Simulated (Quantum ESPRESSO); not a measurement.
Wanted: the native input for a Quantum ESPRESSO 7.5 run.

```
Task                          : work function
Functional                    : RPBE
Potentials or basis           : SSSP 1.3 efficiency PBE
Cutoff                        : 748 eV
Density cutoff                : 5987 eV
k mesh                        : 9 × 9 × 1
Occupations                   : fermi-dirac, width 0.2 eV
Spin                          : no spin polarisation
Boundary across the vacuum    : 2D
Real-space augmentation (tqr) : yes
Assume isolated               : 2D
Mixing mode                   : local-TF
Mixing beta                   : 0.3
Most SCF iterations           : 150
SCF threshold                 : 2e-09 Ry
```

Sheet: CuF, a sheet with vacuum.

```
Cu F
1.0
     3.47684    0.00000    0.00000
    -1.73842    3.01103    0.00000
     0.00000    0.00000   23.80000
Cu F
1 1
Cartesian
  1.7384 1.0037 0.0000
  0.0000 2.0074 0.0000
```

The cell was built by a generator and needn't be a form met in nature.

These files were run (other wordings do the same):

pw.in

```
&CONTROL
  calculation = 'scf'
  prefix = 'pwscf'
  outdir = './tmp'
  pseudo_dir = './pseudo'
  tprnfor = .true.
  disk_io = 'low'
/
&SYSTEM
  ibrav = 0
  celldm(1) = 8
  nat = 2
  ntyp = 2
  ecutwfc = 55
  ecutrho = 440
  nbnd = 15
  input_dft = 'rpbe'
  occupations = 'smearing'
  smearing = 'fd'
  degauss = 0.01469973
  assume_isolated = '2D'
/
&ELECTRONS
  conv_thr = 2d-09
  electron_maxstep = 150
  mixing_beta = 0.3
  mixing_mode = 'local-TF'
  tqr = .true.
/
ATOMIC_SPECIES
Cu    63.5460 Cu.paw.z_11.ld1.psl.v1.0.0-low.upf
F     18.9984 f_pbe_v1.4.uspp.F.UPF
CELL_PARAMETERS alat
  0.8212844223930  -0.0000000000000   0.0000000000000
 -0.4106422111965   0.7112527566290  -0.0000000000000
  0.0000000000000  -0.0000000000000   5.6219352207617
ATOMIC_POSITIONS crystal
Cu     0.6666700000    0.3333300000    0.0000000000
F      0.3333300000    0.6666700000    0.0000000000
K_POINTS automatic
9 9 1 0 0 0
```

pp_density.in

```
&INPUTPP
  prefix = 'pwscf'
  outdir = './tmp'
  filplot = 'density.dat'
  plot_num = 0
/
&PLOT
  nfile = 1
  filepp(1) = 'density.dat'
  iflag = 3
  output_format = 6
  fileout = 'density.cube'
/
```

pp_potential.in

```
&INPUTPP
  prefix = 'pwscf'
  outdir = './tmp'
  filplot = 'potential.dat'
  plot_num = 11
/
&PLOT
  nfile = 1
  filepp(1) = 'potential.dat'
  iflag = 3
  output_format = 6
  fileout = 'potential.cube'
/
```

Potentials or basis: SSSP 1.3 efficiency PBE.

Run with:

```console
$ OMP_NUM_THREADS=1 mpirun -n 2 pw.x -nk 2 -in pw.in > pw.out
$ OMP_NUM_THREADS=1 mpirun -n 1 pp.x -in pp_density.in > pp_density.out
$ OMP_NUM_THREADS=1 mpirun -n 1 pp.x -in pp_potential.in > pp_potential.out
```

Results of the run:

```json
{
  "Band gap on the k mesh": "none (metal or under the smearing width)"
}
```

Caveat: real space augmentation costs some meV and hundredths of eV per Å; the run has no spin polarisation; semilocal functionals often make such compounds metallic where correlation or magnetic order opens a gap, which also shifts bond lengths.

Run time: 66 s on 2 MPI ranks on Arm Neoverse V2, on a shared host, peak memory 0.62 GiB a rank.
